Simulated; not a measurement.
# Zn36HO36 defect cell: single point

The task, for Zn36HO36 defect cell: 5 runs in a chain (single point).

Program: an electronic-structure code. Level of theory: DFT PBE, scalar-relativistic, plane waves, PAW. These are calculated values, not measurements.

**1. The starting structure**

Symmetry: P3m1, No. 156, trigonal system. Conventional cell: a = 9.838 Å, b = 9.838 Å, c = 10.588 Å, α = 90.00°, β = 90.00°, γ = 120.00°. Around Zn (site symmetry m) lie 4 O at 1.95 to 2.12 Å and 1 H at 2.14 Å. Zn (site symmetry m) is surrounded by 4 O at 1.98 to 2.03 Å. Zn (site symmetry m) is surrounded by 4 O at 1.99 to 2.00 Å. Zn (site symmetry 3m) has 4 O at 1.97 to 2.03 Å in its first shell of neighbours. Zn (site symmetry 3m) is surrounded by 3 O at 1.93 Å. Only part of the 29 independent sites is listed.

The input asks for a charge of +1 e on the cell.

Coordinates:

```
CELL_PARAMETERS angstrom
9.83843 0.00000 0.00000
-4.91921 8.52033 0.00000
0.00000 0.00000 10.58753
ATOMIC_POSITIONS crystal
Zn 0.09954 0.23379 0.25085
Zn 0.10811 0.22523 0.74904
Zn 0.11054 0.55527 0.25029
Zn 0.11050 0.55525 0.74896
Zn 0.09954 0.86575 0.25085
Zn 0.10811 0.88288 0.74904
Zn 0.46758 0.23379 0.25085
Zn 0.45045 0.22523 0.74904
Zn 0.44527 0.55721 0.25065
Zn 0.44489 0.55646 0.74899
Zn 0.44527 0.88806 0.25065
Zn 0.44489 0.88844 0.74899
Zn 0.77806 0.22279 0.25029
Zn 0.77808 0.22284 0.74896
Zn 0.77806 0.55527 0.25029
Zn 0.77808 0.55525 0.74896
Zn 0.77612 0.88806 0.25065
Zn 0.77688 0.88844 0.74899
Zn 0.22222 0.11111 0.51262
Zn 0.22222 0.11111 0.96916
Zn 0.22290 0.44518 0.50002
Zn 0.22384 0.44755 0.99845
Zn 0.22290 0.77772 0.50002
Zn 0.22384 0.77628 0.99845
Zn 0.55562 0.11044 0.50002
Zn 0.55705 0.10950 0.99845
Zn 0.55562 0.44518 0.50002
Zn 0.55705 0.44755 0.99845
Zn 0.55556 0.77778 0.49955
Zn 0.55556 0.77778 0.99921
Zn 0.88815 0.11044 0.50002
Zn 0.88578 0.10950 0.99845
Zn 0.88889 0.44444 0.49972
Zn 0.88889 0.44444 0.99923
Zn 0.88815 0.77772 0.50002
Zn 0.88578 0.77628 0.99845
O 0.22222 0.11111 0.22016
O 0.22222 0.11111 0.69849
O 0.22369 0.44725 0.18758
O 0.22248 0.44488 0.68883
O 0.22369 0.77644 0.18758
O 0.22248 0.77760 0.68883
O 0.55689 0.10964 0.18758
O 0.55573 0.11086 0.68883
O 0.55689 0.44725 0.18758
O 0.55573 0.44488 0.68883
O 0.55556 0.77778 0.18815
O 0.55556 0.77778 0.68825
O 0.88608 0.10964 0.18758
O 0.88846 0.11086 0.68883
O 0.88889 0.44444 0.18871
O 0.88889 0.44444 0.68836
O 0.88608 0.77644 0.18758
O 0.88846 0.77760 0.68883
O 0.11232 0.22101 0.43978
O 0.11035 0.22298 0.94102
O 0.11120 0.55560 0.43869
O 0.11057 0.55529 0.93809
O 0.11232 0.89131 0.43978
O 0.11035 0.88737 0.94102
O 0.44202 0.22101 0.43978
O 0.44596 0.22298 0.94102
O 0.44438 0.55542 0.43882
O 0.44455 0.55577 0.93810
O 0.44438 0.88896 0.43882
O 0.44455 0.88878 0.93810
O 0.77773 0.22213 0.43869
O 0.77805 0.22276 0.93809
O 0.77773 0.55560 0.43869
O 0.77805 0.55529 0.93809
O 0.77792 0.88896 0.43882
O 0.77756 0.88878 0.93810
H 0.22222 0.11111 0.29420
```

**2. Single point: Zn36HO36 defect cell, no spin, charge +1**

File input.yaml:

```yaml
crystal:
  lattice:
    - [9.838428, 0.0, 0.0]
    - [-4.919214, 8.520329, 0.0]
    - [0.0, 0.0, 10.587528]
  atoms:
    - { symbol: Zn, position: [0.099541, 0.233792, 0.250846] }
    - { symbol: Zn, position: [0.108108, 0.225225, 0.749042] }
    - { symbol: Zn, position: [0.11054, 0.55527, 0.250291] }
    - { symbol: Zn, position: [0.110498, 0.555249, 0.748955] }
    - { symbol: Zn, position: [0.099541, 0.86575, 0.250846] }
    - { symbol: Zn, position: [0.108108, 0.882883, 0.749042] }
    - { symbol: Zn, position: [0.467584, 0.233792, 0.250846] }
    - { symbol: Zn, position: [0.45045, 0.225225, 0.749042] }
    - { symbol: Zn, position: [0.445273, 0.557212, 0.250648] }
    - { symbol: Zn, position: [0.444895, 0.556457, 0.748989] }
    - { symbol: Zn, position: [0.445273, 0.888061, 0.250648] }
    - { symbol: Zn, position: [0.444895, 0.888438, 0.748989] }
    - { symbol: Zn, position: [0.778063, 0.222793, 0.250291] }
    - { symbol: Zn, position: [0.778084, 0.222835, 0.748955] }
    - { symbol: Zn, position: [0.778063, 0.55527, 0.250291] }
    - { symbol: Zn, position: [0.778084, 0.555249, 0.748955] }
    - { symbol: Zn, position: [0.776122, 0.888061, 0.250648] }
    - { symbol: Zn, position: [0.776876, 0.888438, 0.748989] }
    - { symbol: Zn, position: [0.222222, 0.111111, 0.512622] }
    - { symbol: Zn, position: [0.222222, 0.111111, 0.96916] }
    - { symbol: Zn, position: [0.222896, 0.445181, 0.500016] }
    - { symbol: Zn, position: [0.223838, 0.447555, 0.998449] }
    - { symbol: Zn, position: [0.222896, 0.777715, 0.500016] }
    - { symbol: Zn, position: [0.223838, 0.776282, 0.998449] }
    - { symbol: Zn, position: [0.555618, 0.110437, 0.500016] }
    - { symbol: Zn, position: [0.557051, 0.109496, 0.998449] }
    - { symbol: Zn, position: [0.555618, 0.445181, 0.500016] }
    - { symbol: Zn, position: [0.557051, 0.447555, 0.998449] }
    - { symbol: Zn, position: [0.555556, 0.777778, 0.499549] }
    - { symbol: Zn, position: [0.555556, 0.777778, 0.999206] }
    - { symbol: Zn, position: [0.888152, 0.110437, 0.500016] }
    - { symbol: Zn, position: [0.885778, 0.109496, 0.998449] }
    - { symbol: Zn, position: [0.888889, 0.444444, 0.499721] }
    - { symbol: Zn, position: [0.888889, 0.444444, 0.999229] }
    - { symbol: Zn, position: [0.888152, 0.777715, 0.500016] }
    - { symbol: Zn, position: [0.885778, 0.776282, 0.998449] }
    - { symbol: O, position: [0.222222, 0.111111, 0.2201646138] }
    - { symbol: O, position: [0.222222, 0.111111, 0.698485] }
    - { symbol: O, position: [0.223693, 0.447251, 0.18758] }
    - { symbol: O, position: [0.222476, 0.444876, 0.688833] }
    - { symbol: O, position: [0.223693, 0.776442, 0.18758] }
    - { symbol: O, position: [0.222476, 0.7776, 0.688833] }
    - { symbol: O, position: [0.556892, 0.109641, 0.18758] }
    - { symbol: O, position: [0.555733, 0.110857, 0.688833] }
    - { symbol: O, position: [0.556892, 0.447251, 0.18758] }
    - { symbol: O, position: [0.555733, 0.444876, 0.688833] }
    - { symbol: O, position: [0.555556, 0.777778, 0.188146] }
    - { symbol: O, position: [0.555556, 0.777778, 0.688253] }
    - { symbol: O, position: [0.886083, 0.109641, 0.18758] }
    - { symbol: O, position: [0.888457, 0.110857, 0.688833] }
    - { symbol: O, position: [0.888889, 0.444444, 0.188712] }
    - { symbol: O, position: [0.888889, 0.444444, 0.688363] }
    - { symbol: O, position: [0.886083, 0.776442, 0.18758] }
    - { symbol: O, position: [0.888457, 0.7776, 0.688833] }
    - { symbol: O, position: [0.112323, 0.22101, 0.439784] }
    - { symbol: O, position: [0.110353, 0.222981, 0.941022] }
    - { symbol: O, position: [0.111201, 0.555601, 0.43869] }
    - { symbol: O, position: [0.110571, 0.555285, 0.938089] }
    - { symbol: O, position: [0.112323, 0.891313, 0.439784] }
    - { symbol: O, position: [0.110353, 0.887372, 0.941022] }
    - { symbol: O, position: [0.44202, 0.22101, 0.439784] }
    - { symbol: O, position: [0.445962, 0.222981, 0.941022] }
    - { symbol: O, position: [0.444376, 0.555419, 0.438824] }
    - { symbol: O, position: [0.444554, 0.555774, 0.938104] }
    - { symbol: O, position: [0.444376, 0.888957, 0.438824] }
    - { symbol: O, position: [0.444554, 0.88878, 0.938104] }
    - { symbol: O, position: [0.777733, 0.222132, 0.43869] }
    - { symbol: O, position: [0.778048, 0.222763, 0.938089] }
    - { symbol: O, position: [0.777733, 0.555601, 0.43869] }
    - { symbol: O, position: [0.778048, 0.555285, 0.938089] }
    - { symbol: O, position: [0.777915, 0.888957, 0.438824] }
    - { symbol: O, position: [0.777559, 0.88878, 0.938104] }
    - { symbol: H, position: [0.222222, 0.111111, 0.2942044631] }
total_charge: 1
scf:
  occupations: { method: gaussian, width: 0.02 }
output:
  forces: true
  stress: false
  eigenvalues: true
hamiltonian:
  xc: pbe
kpoints:
  mp_grid: { grid: [1, 1, 1] }
```

On the command line:

```bash
$ dft run input.yaml --threads 4 --pin off --max-ram 12288MiB --backend cpu --events-out ev --progress --plain --runs-dir out
```

The program printed (excerpt; [...] marks lines left out):

```text
Warning: the atoms were moved onto the symmetric positions of the space group found under crystal.symmetry.tolerance 1.0e-5 (fractional; no operation is sought that the atoms, as they stand in a round, miss by more than twice it, and no atom is moved by as much as it), and the run uses [...]
Warning: RAYON_NUM_THREADS=4 ignored (pool sized by the plan → 4); use --threads N
[...]
Pseudopotentials: kind: paw
Pseudopotential: Zn, paw, valence charge 12, recommended cutoff 420 eV (normal), Zn.paw
Pseudopotential: O, paw, valence charge 6, recommended cutoff 420 eV (normal), O.paw
Pseudopotential: H, paw, valence charge 1, recommended cutoff 420 eV (normal), H.paw
Functional definition: PBE
[...]
Crystal: 73 atoms, lattice volume = 887.517 Å³
Basis set: ecut = 420 eV, 17351 PW (Γ), exchange–correlation on 144×144×144 points (8 copies of the dense FFT grid, shifted against one another)
Bands: 397, of which v1, the nominal top of the filled ones, is band 324 counted from 1 (323 counted from 0)
Symmetry: 6 space group operations
Space group: P3m1 (ITA 156), of the structure as read, at distance tolerance 9.6e-5 Å
k-points: 1
[...]
SCF iter   1: F=—  HF=-139946.309962 eV  |F-HF|=—  |Δ(HF+E_count)|=         —  Δρ=9.69e-3  dr2=5.31e-1  ethr=1.77e-3  ⟨swp⟩=5.0  Hψ=1574  notcnv=0
[...]
SCF iter  11: F=-139946.128004 eV  HF=-139946.128004 eV  |F-HF|=4.37e-8  |Δ(HF+E_count)|=   1.53e-7  Δρ=3.14e-6  dr2=6.86e-8  ethr=1.54e-11  ⟨swp⟩=10.0  Hψ=1760  notcnv=0
[...]
SCF converged after 11 iterations
Free energy (F): -139946.128004 eV
[...]
E sigma→0 (E₀):  -139946.128004 eV
Fermi energy:    7.146381 eV
[...]
--- Forces (eV/Å), atoms counted from 1 ---
  atom   1  Zn    -0.12001148     0.06928866     0.04911956
  atom   2  Zn     0.00570464    -0.00329357    -0.00943706
  atom   3  Zn    -0.00417526    -0.00241059     0.01329993
  atom   4  Zn     0.00094120     0.00054340    -0.00547827
  atom   5  Zn     0.00000000    -0.13857732     0.04911956
  atom   6  Zn    -0.00000000     0.00658715    -0.00943706
  atom   7  Zn     0.12001148     0.06928866     0.04911956
  atom   8  Zn    -0.00570464    -0.00329357    -0.00943706
[...]
--- Band table (eV) ---
[...]
```

It took 23 s on 4 threads of Arm Neoverse N1, shared host; peak memory 1.3 GiB.

**3. Single point**

input.yaml: that of step 2 with these lines changed.

```diff
@@ -42,3 +42,3 @@
     - { symbol: Zn, position: [0.885778, 0.776282, 0.998449] }
-    - { symbol: O, position: [0.222222, 0.111111, 0.2201646138] }
+    - { symbol: O, position: [0.222222, 0.111111, 0.2196048069] }
     - { symbol: O, position: [0.222222, 0.111111, 0.698485] }
@@ -78,3 +78,3 @@
     - { symbol: O, position: [0.777559, 0.88878, 0.938104] }
-    - { symbol: H, position: [0.222222, 0.111111, 0.2942044631] }
+    - { symbol: H, position: [0.222222, 0.111111, 0.3030897315] }
 total_charge: 1
```

On the command line:

```bash
$ dft run input.yaml --threads 4 --pin off --max-ram 12288MiB --backend cpu --events-out ev --progress --plain --runs-dir out
```

The program printed (excerpt; [...] marks lines left out):

```text
Warning: the atoms were moved onto the symmetric positions of the space group found under crystal.symmetry.tolerance 1.0e-5 (fractional; no operation is sought that the atoms, as they stand in a round, miss by more than twice it, and no atom is moved by as much as it), and the run uses [...]
Warning: RAYON_NUM_THREADS=4 ignored (pool sized by the plan → 4); use --threads N
[...]
[... 5 set-up lines as earlier in the session ...]
[...]
Crystal: 73 atoms, lattice volume = 887.517 Å³
Basis set: ecut = 420 eV, 17351 PW (Γ), exchange–correlation on 144×144×144 points (8 copies of the dense FFT grid, shifted against one another)
Bands: 397, of which v1, the nominal top of the filled ones, is band 324 counted from 1 (323 counted from 0)
[... 2 set-up lines as earlier in the session ...]
k-points: 1
[...]
SCF iter   1: F=—  HF=-139947.440226 eV  |F-HF|=—  |Δ(HF+E_count)|=         —  Δρ=9.62e-3  dr2=5.21e-1  ethr=1.77e-3  ⟨swp⟩=5.0  Hψ=1574  notcnv=0
[...]
SCF iter  11: F=-139947.263870 eV  HF=-139947.263870 eV  |F-HF|=3.52e-8  |Δ(HF+E_count)|=   1.53e-7  Δρ=2.70e-6  dr2=5.28e-8  ethr=1.54e-11  ⟨swp⟩=10.0  Hψ=1711  notcnv=0
[...]
SCF converged after 11 iterations
Free energy (F): -139947.263870 eV
[...]
E sigma→0 (E₀):  -139947.263870 eV
Fermi energy:    7.145539 eV
[...]
--- Forces (eV/Å), atoms counted from 1 ---
  atom   1  Zn    -0.07117099     0.04109059     0.02533572
  atom   2  Zn     0.00325346    -0.00187839    -0.00585487
  atom   3  Zn    -0.00242747    -0.00140150     0.00760718
  atom   4  Zn     0.00059333     0.00034256    -0.00322901
  atom   5  Zn     0.00000000    -0.08218118     0.02533572
  atom   6  Zn    -0.00000000     0.00375678    -0.00585487
  atom   7  Zn     0.07117099     0.04109059     0.02533572
  atom   8  Zn    -0.00325346    -0.00187839    -0.00585487
[...]
--- Band table (eV) ---
[...]
```

Wall time 23 s (4 threads of Arm Neoverse N1, shared host); peak memory 1.3 GiB.

**4. Single point**

input.yaml: that of step 3 with these lines changed.

```diff
@@ -42,3 +42,3 @@
     - { symbol: Zn, position: [0.885778, 0.776282, 0.998449] }
-    - { symbol: O, position: [0.222222, 0.111111, 0.2196048069] }
+    - { symbol: O, position: [0.222222, 0.111111, 0.2184851931] }
     - { symbol: O, position: [0.222222, 0.111111, 0.698485] }
@@ -78,3 +78,3 @@
     - { symbol: O, position: [0.777559, 0.88878, 0.938104] }
-    - { symbol: H, position: [0.222222, 0.111111, 0.3030897315] }
+    - { symbol: H, position: [0.222222, 0.111111, 0.3208602685] }
 total_charge: 1
```

On the command line:

```bash
$ dft run input.yaml --threads 4 --pin off --max-ram 12288MiB --backend cpu --events-out ev --progress --plain --runs-dir out
```

The program printed (excerpt; [...] marks lines left out):

```text
[...]
SCF converged after 11 iterations
Free energy (F): -139947.366956 eV
[...]
E sigma→0 (E₀):  -139947.366956 eV
Fermi energy:    7.139371 eV
[...]
--- Forces (eV/Å), atoms counted from 1 ---
  atom   1  Zn     0.09182105    -0.05301291    -0.02851034
  atom   2  Zn    -0.00435918     0.00251677     0.00878393
  atom   3  Zn     0.00326798     0.00188677    -0.00997192
  atom   4  Zn    -0.00079730    -0.00046032     0.00443493
  atom   5  Zn     0.00000000     0.10602581    -0.02851034
  atom   6  Zn     0.00000000    -0.00503354     0.00878393
  atom   7  Zn    -0.09182105    -0.05301291    -0.02851034
  atom   8  Zn     0.00435918     0.00251677     0.00878393
[...]
--- Band table (eV) ---
[...]
```

Run time: 22 s. Hardware: 4 threads of Arm Neoverse N1, shared host; peak memory 1.3 GiB.

**5. Single point**

input.yaml: that of step 4 with these lines changed.

```diff
@@ -42,3 +42,3 @@
     - { symbol: Zn, position: [0.885778, 0.776282, 0.998449] }
-    - { symbol: O, position: [0.222222, 0.111111, 0.2184851931] }
+    - { symbol: O, position: [0.222222, 0.111111, 0.2179253862] }
     - { symbol: O, position: [0.222222, 0.111111, 0.698485] }
@@ -78,3 +78,3 @@
     - { symbol: O, position: [0.777559, 0.88878, 0.938104] }
-    - { symbol: H, position: [0.222222, 0.111111, 0.3208602685] }
+    - { symbol: H, position: [0.222222, 0.111111, 0.3297455369] }
 total_charge: 1
```

On the command line:

```bash
$ dft run input.yaml --threads 4 --pin off --max-ram 12288MiB --backend cpu --events-out ev --progress --plain --runs-dir out
```

The program printed (excerpt; [...] marks lines left out):

```text
Warning: the atoms were moved onto the symmetric positions of the space group found under crystal.symmetry.tolerance 1.0e-5 (fractional; no operation is sought that the atoms, as they stand in a round, miss by more than twice it, and no atom is moved by as much as it), and the run uses [...]
Warning: RAYON_NUM_THREADS=4 ignored (pool sized by the plan → 4); use --threads N
[...]
[... 5 set-up lines as earlier in the session ...]
[...]
Crystal: 73 atoms, lattice volume = 887.517 Å³
Basis set: ecut = 420 eV, 17351 PW (Γ), exchange–correlation on 144×144×144 points (8 copies of the dense FFT grid, shifted against one another)
Bands: 397, of which v1, the nominal top of the filled ones, is band 324 counted from 1 (323 counted from 0)
[... 2 set-up lines as earlier in the session ...]
k-points: 1
[...]
SCF iter   1: F=—  HF=-139947.157729 eV  |F-HF|=—  |Δ(HF+E_count)|=         —  Δρ=9.72e-3  dr2=5.25e-1  ethr=1.77e-3  ⟨swp⟩=5.0  Hψ=1347  notcnv=0
[...]
SCF iter  11: F=-139947.009502 eV  HF=-139947.009502 eV  |F-HF|=4.07e-10  |Δ(HF+E_count)|=   1.08e-7  Δρ=1.76e-6  dr2=2.66e-8  ethr=1.54e-11  ⟨swp⟩=10.0  Hψ=1666  notcnv=0
[...]
SCF converged after 11 iterations
Free energy (F): -139947.009502 eV
[...]
E sigma→0 (E₀):  -139947.009502 eV
Fermi energy:    7.133521 eV
[...]
--- Forces (eV/Å), atoms counted from 1 ---
  atom   1  Zn     0.20277118    -0.11706999    -0.06182879
  atom   2  Zn    -0.01019712     0.00588731     0.02143058
  atom   3  Zn     0.00736930     0.00425467    -0.02244977
  atom   4  Zn    -0.00193547    -0.00111744     0.01028928
  atom   5  Zn     0.00000000     0.23413999    -0.06182879
  atom   6  Zn     0.00000000    -0.01177462     0.02143058
  atom   7  Zn    -0.20277118    -0.11706999    -0.06182879
  atom   8  Zn     0.01019712     0.00588731     0.02143058
[...]
--- Band table (eV) ---
[...]
```

Wall time 22 s (4 threads of Arm Neoverse N1, shared host); peak memory 1.3 GiB.

**6. Single point**

input.yaml: that of step 5 with these lines changed.

```diff
@@ -42,3 +42,3 @@
     - { symbol: Zn, position: [0.885778, 0.776282, 0.998449] }
-    - { symbol: O, position: [0.222222, 0.111111, 0.2179253862] }
+    - { symbol: O, position: [0.222222, 0.111111, 0.2173655793] }
     - { symbol: O, position: [0.222222, 0.111111, 0.698485] }
@@ -78,3 +78,3 @@
     - { symbol: O, position: [0.777559, 0.88878, 0.938104] }
-    - { symbol: H, position: [0.222222, 0.111111, 0.3297455369] }
+    - { symbol: H, position: [0.222222, 0.111111, 0.3386308054] }
 total_charge: 1
```

On the command line:

```bash
$ dft run input.yaml --threads 4 --pin off --max-ram 12288MiB --backend cpu --events-out ev --progress --plain --runs-dir out
```

The program printed (excerpt; [...] marks lines left out):

```text
Warning: the atoms were moved onto the symmetric positions of the space group found under crystal.symmetry.tolerance 1.0e-5 (fractional; no operation is sought that the atoms, as they stand in a round, miss by more than twice it, and no atom is moved by as much as it), and the run uses [...]
Warning: RAYON_NUM_THREADS=4 ignored (pool sized by the plan → 4); use --threads N
[...]
[... 5 set-up lines as earlier in the session ...]
[...]
Crystal: 73 atoms, lattice volume = 887.517 Å³
Basis set: ecut = 420 eV, 17351 PW (Γ), exchange–correlation on 144×144×144 points (8 copies of the dense FFT grid, shifted against one another)
Bands: 397, of which v1, the nominal top of the filled ones, is band 324 counted from 1 (323 counted from 0)
[... 2 set-up lines as earlier in the session ...]
k-points: 1
[...]
SCF iter   1: F=—  HF=-139946.735807 eV  |F-HF|=—  |Δ(HF+E_count)|=         —  Δρ=9.76e-3  dr2=5.33e-1  ethr=1.77e-3  ⟨swp⟩=5.0  Hψ=1347  notcnv=0
[...]
SCF iter  11: F=-139946.585775 eV  HF=-139946.585775 eV  |F-HF|=8.70e-9  |Δ(HF+E_count)|=   1.51e-7  Δρ=2.04e-6  dr2=3.32e-8  ethr=1.54e-11  ⟨swp⟩=9.0  Hψ=1695  notcnv=0
[...]
SCF converged after 11 iterations
Free energy (F): -139946.585775 eV
[...]
E sigma→0 (E₀):  -139946.585775 eV
Fermi energy:    7.125853 eV
[...]
--- Forces (eV/Å), atoms counted from 1 ---
  atom   1  Zn     0.33002828    -0.19054191    -0.10162595
  atom   2  Zn    -0.01793726     0.01035608     0.03842131
  atom   3  Zn     0.01231215     0.00710843    -0.03748197
  atom   4  Zn    -0.00340924    -0.00196833     0.01762048
  atom   5  Zn     0.00000000     0.38108383    -0.10162595
  atom   6  Zn     0.00000000    -0.02071217     0.03842131
  atom   7  Zn    -0.33002828    -0.19054191    -0.10162595
  atom   8  Zn     0.01793726     0.01035608     0.03842131
[...]
--- Band table (eV) ---
[...]
```

Run time: 22 s. Hardware: 4 threads of Arm Neoverse N1, shared host; peak memory 1.3 GiB.

**7. Summary of results**

```
step  energy above the lowest (eV)  gap on the mesh (eV)  time
   2                         1.239                  0.71  23 s
   3                         0.103                  0.71  23 s
   4                         0.000                  0.70  22 s
   5                         0.357                  0.70  22 s
   6                         0.781                  0.69  22 s
```

Where forces pass 15 eV/Å atoms stand far too close, the PAW spheres overlap strongly and those numbers are rough.

The gaps are Kohn-Sham values of a semilocal functional, not quasiparticle or optical gaps. Such gaps usually fall short of the measured ones.
